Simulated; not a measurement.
input.yaml

```yaml
crystal:
  lattice:
    - [0.0, 2.780841142, 2.780841142]
    - [2.780841142, 0.0, 2.780841142]
    - [2.780841142, 2.780841142, 0.0]
  atoms:
    - { symbol: Re, position: [0.125, 0.125, 0.125] }
    - { symbol: Re, position: [0.875, 0.875, 0.875] }
hamiltonian:
  xc: lda
  pseudopotentials:
    kind: paw
    paw:
      Re: "pseudopotentials/Re.paw"
basis:
  ecutwfc: 420
  fft_grid_basis: typed
kpoints:
  mp_grid: { grid: [16, 16, 16], shift: [0, 0, 0] }
magnetization:
  spin_polarized: false
scf:
  occupations: { method: fermi_dirac, width: 0.1 }
```

Output

```
Warning: the record states the generating functional pbe (its physics header spells it `PBE`), which answers neither for hamiltonian.xc's functional nor for the lda family's — results may be inconsistent (PPs are generated against a specific XC)
Engine: dft, aarch64-unknown-linux-gnu
Pseudopotentials: kind: paw
Pseudopotential: Re, paw, valence charge 15, recommended cutoff 420 eV (normal) 
Functional definition: SPW92
  exchange = slater_x
  correlation = pw_c
Crystal: 2 atoms, lattice volume = 43.009 Å³
Basis set: ecut = 420 eV, 869 PW (Γ)
Bands: 19, of which v1, the nominal top of the filled ones, is band 15 counted from 1 (14 counted from 0)
Symmetry: 48 space group operations
Space group: Fd-3m (ITA 227), of the structure as read, at distance tolerance 3.5e-5 Å
k-points: 145 of 4096
Non-local potential: Re, projectors of the file, l = 0: 3, l = 1: 2, l = 2: 2, l = 3: 1
PAW form: soft (Blöchl's): semilocal exchange-correlation on the pseudo side does not see the compensation charge
PAW frozen core: Re, regenerated for the run's functional, and the local potential with it (the file was generated under x = pbe(κ = 0.804, μ = 0.2195149727645171), c = pbe(β = 0.06672455060314922))
PAW one-centre angular grid: Re, 590 points (default); XC on 64 Gauss nodes
Initial density: superposition of atomic densities (neutral atoms: chi_scale 0, normalization atom), corrected by the library's trained network
Initial wavefunctions: pseudopotential atomic-orbital guess
Functional: x = slater, c = lda
SCF iter   1: F=—  HF=-21211.712815 eV  |F-HF|=—  |Δ(HF+E_count)|=         —  Δρ=7.40e-3  dr2=9.85e-3  ethr=1.77e-3  ⟨swp⟩=5.0  Hψ=11598  notcnv=0
SCF iter   2: F=—  HF=-21211.713221 eV  |F-HF|=—  |Δ(HF+E_count)|=   4.05e-4  Δρ=4.30e-3  dr2=3.40e-3  ethr=3.28e-5  ⟨swp⟩=1.8  Hψ=4186  notcnv=0
SCF iter   3: F=—  HF=-21211.713034 eV  |F-HF|=—  |Δ(HF+E_count)|=   1.86e-4  Δρ=4.88e-4  dr2=6.75e-5  ethr=1.13e-5  ⟨swp⟩=2.4  Hψ=4972  notcnv=0
SCF iter   4: F=—  HF=-21211.713059 eV  |F-HF|=—  |Δ(HF+E_count)|=   2.47e-5  Δρ=1.05e-4  dr2=5.55e-6  ethr=2.25e-7  ⟨swp⟩=1.0  Hψ=2755  notcnv=0
SCF iter   5: F=—  HF=-21211.713061 eV  |F-HF|=—  |Δ(HF+E_count)|=   1.50e-6  Δρ=3.17e-5  dr2=5.75e-7  ethr=1.85e-8  ⟨swp⟩=1.0  Hψ=2755  notcnv=0
SCF iter   6: F=-21211.713061 eV  HF=-21211.713061 eV  |F-HF|=3.91e-9  |Δ(HF+E_count)|=   2.08e-8  Δρ=5.53e-6  dr2=1.63e-8  ethr=3.33e-10  ⟨swp⟩=2.6  Hψ=5744  notcnv=0
SCF 1 converged in 6 iterations: F = -21211.713061 eV  dr2 = 1.63e-8
SCF converged after 6 iterations
Free energy (F): -21211.713061 eV
Harris-Foulkes:  -21211.713061 eV  (|F-HF|=3.91e-9)
Internal energy: -21211.667949 eV  (E = F + TS)
E sigma→0 (E₀):  -21211.690505 eV
Entropy (-TS):   -0.045111 eV (-22.556 meV/atom)
Fermi energy:    14.522403 eV
--- Per-component energies (eV) ---
  E_band       = -413.029458
  E_kinetic    = 1081.041067
  E_local      = -2629.758594  (includes V_loc(G=0)·N_el)
  E_nonlocal   = 116.197744
  E_hartree    = 962.199978
  E_xc         = -797.724107
  E_vxc        = -604.174261  (∫ρ·V_xc dr)
  E_paw        = -16806.219432  (= ΣΔE_a)
  E_vpaw       = -300.740584  (= ΣTr[D̂ρ^β])
  E_aug_tail   = -0.000150  (compensation charges beyond the density's cutoff)
  E_ewald      = -3138.042607
  E_core_change = 0.638152  (= ΣΔE_core)
  E_smearing   = -0.045111  (= −TS)
  E_closure    = -0.000000  (closes the sum)
  Σ components = -21211.713061   (vs F -21211.713061, Δ=0.00e0)
```

Time and hardware: the run behind this (2 atoms in its input) took 2.3 s of wall time on 2 threads (processor not recorded). The program was a development build.
